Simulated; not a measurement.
# Relaxing CuS in the wurtzite type

First guess:

```xyz
4
Lattice="3.6784 0.0000 0.0000 -1.8392 3.1855 0.0000 0.0000 0.0000 5.9957" Properties=species:S:1:pos:R:3 pbc="T T T"
Cu    0.0000    2.1237    0.0000
Cu    1.8392    1.0618    2.9979
S     0.0000    2.1237    2.2544
S     1.8392    1.0618    5.2522
```

Level of theory: DFT, PBE, PAW with the program's default frozen-core files, scalar-relativistic.

Cell and atoms relax within the symmetry of the start on a 10×10×6 k mesh with 0.03 eV Fermi–Dirac smearing.

The start is built from a prototype, known or not as a phase of this compound; the cutoff is 420 eV.

What is the pressure of the first guess?

1.27 GPa.

What does it relax to?

a = 3.618 Å, b = 3.618 Å, c = 6.247 Å, α = 90.00°, β = 90.00°, γ = 120.00° (conventional cell), 17.70 Å³ per atom:
```cif
data_structure
_symmetry_space_group_name_H-M 'P6_3mc'
_symmetry_Int_Tables_number 186
_cell_length_a 3.6178
_cell_length_b 3.6178
_cell_length_c 6.2467
_cell_angle_alpha 90.000
_cell_angle_beta 90.000
_cell_angle_gamma 120.000
_cell_volume 70.81
loop_
_atom_site_label
_atom_site_type_symbol
_atom_site_symmetry_multiplicity
_atom_site_Wyckoff_symbol
_atom_site_fract_x
_atom_site_fract_y
_atom_site_fract_z
_atom_site_occupancy
Cu1 Cu 2 b 0.33333 0.66667 0.00772 1
S1 S 2 b 0.33333 0.66667 0.36828 1
```

How much energy does the relaxation release?

9 meV/atom.

The run behind this (4 atoms in its input) took 69 s on one thread (processor not recorded). The program was a development build.
